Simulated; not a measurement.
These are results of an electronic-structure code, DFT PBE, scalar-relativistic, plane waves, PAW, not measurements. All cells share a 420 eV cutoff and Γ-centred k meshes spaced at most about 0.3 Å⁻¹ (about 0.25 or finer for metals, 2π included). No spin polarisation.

All energies are static (0 K, no zero-point motion).

Question: Order these relaxed structures of BaBe4 by energy, lowest first, with the energy over the lowest of them.
A.

```
CELL_PARAMETERS angstrom
-1.98124 1.98124 5.63719
1.98124 -1.98124 5.63719
1.98124 1.98124 -5.63719
ATOMIC_POSITIONS crystal
Ba 0.00000 0.00000 0.00000
Be 0.75000 0.25000 0.50000
Be 0.25000 0.75000 0.50000
Be 0.30736 0.30736 0.00000
Be 0.69264 0.69264 0.00000
```

B.

```
CELL_PARAMETERS angstrom
4.93085 0.00000 0.00000
-2.46543 4.27025 0.00000
0.00000 0.00000 4.19989
ATOMIC_POSITIONS crystal
Ba 0.00000 0.00000 0.50000
Be 0.33333 0.66667 0.24416
Be 0.66667 0.33333 0.24416
Be 0.66667 0.33333 0.75584
Be 0.33333 0.66667 0.75584
```

Answer: A (0 meV/atom), B (357 meV/atom). Forms: A I4/mmm; B P6/mmm. Counting all near atoms (those within 1.25 times the shortest distance at each site; a plus sign parts nearer from farther groups): A has Ba 18+4, Be 4; B has Ba 12, Be 2. Both come from invented guesses. Shaken at random and relaxed again, A falls into a cell with space group Fmmm (No. 69), 254 meV/atom lower and the lowest form computed, so it is a saddle point or a shallow minimum. Even the lowest of the cells shown lies +0.41 eV/atom against the elements.

Cells without such a test can be saddle points. Some structure types and database cells were kept out of the candidates from the start, so a known form may be missing.
